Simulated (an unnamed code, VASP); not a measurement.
## MgSb: VASP beside the unnamed code

```
Mg Sb
1.0
     0.00000    3.00801    3.00801
     3.00801    0.00000    3.00801
     3.00801    3.00801    0.00000
Mg Sb
1 1
Direct
  0.00000 0.00000 0.00000
  0.50000 0.50000 0.50000
```

The cell was built by a generator and needn't be a form met in nature.

Alike in both runs: task single point; functional PBE; k mesh 5 × 5 × 5; occupations methfessel-paxton of order 1, width 0.0731 eV; no spin polarisation.

```csv
,VASP,unnamed code
version,VASP 6.6.1,unnamed code
potentials or method,"VASP PAW PBE potentials, release 64 (Mg, Sb)",PAW plane waves
plane-wave cutoff (eV),520,420
valence electrons in the cell,7,25
```

```csv
,VASP,unnamed code,unnamed code less VASP
gap on the k mesh at the Fermi level (eV),none,none,-
pressure (GPa),-1.6,-1.6,+0.03
```

A gap of «none» marks a metal or a gap that the smearing closes. The two sets of potentials don't hold the same shells in valence.

Caveats: the k mesh is coarse (spacing up to 0.36 Å⁻¹), so the values aren't converged. Spin-orbit coupling is left out, which matters for the levels of Sb.
